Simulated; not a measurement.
All numbers below come from an electronic-structure code, DFT PBE, scalar-relativistic, plane waves, PAW. Cutoff 420 eV, Γ-centred meshes of about 0.25 Å⁻¹ or finer for metals and 0.3 Å⁻¹ for insulators (2π included), Gaussian smearing. These runs have no spin polarisation.

A search over trial structures of Cu2S3 gave this relaxed cell.

```
CELL_PARAMETERS angstrom
1.80550 1.04241 7.19964
-1.80550 1.04241 7.19964
0.00000 -2.08482 7.19964
ATOMIC_POSITIONS crystal
Cu 0.73254 0.73254 0.73254
Cu 0.26746 0.26746 0.26746
S 0.45242 0.45242 0.45242
S 0.54758 0.54758 0.54758
S 0.00000 0.00000 0.00000
```

Q: Is it a true minimum?

A: As far as tested, yes. The phonons at Γ show no imaginary mode. (Phonon run: 12×12×12 k mesh, Gaussian smearing of 0.10 eV.) After random moves of the atoms it relaxes back. Other q points weren't tested. The optical modes at Γ run from 13 to 448 cm⁻¹. Cu has 3 S at 2.38 Å and 3 S at 2.52 Å; S on a site of symmetry 3m has 1 S at 2.06 Å and 3 Cu at 2.38 Å; S on a site of symmetry -3m is surrounded by 6 Cu at 2.52 Å.

No Hubbard U is applied to the 3d shell of Cu. Phonons of metals hang on the k mesh and the smearing.

Wall times, where recorded: PBE cell relaxation (5 atoms), 92 s on one thread; PBE phonon run, 13 min on 3 threads. They ran on Arm Neoverse V1. This isn't a like-for-like benchmark. The hosts were shared with other jobs. The program was a development build.
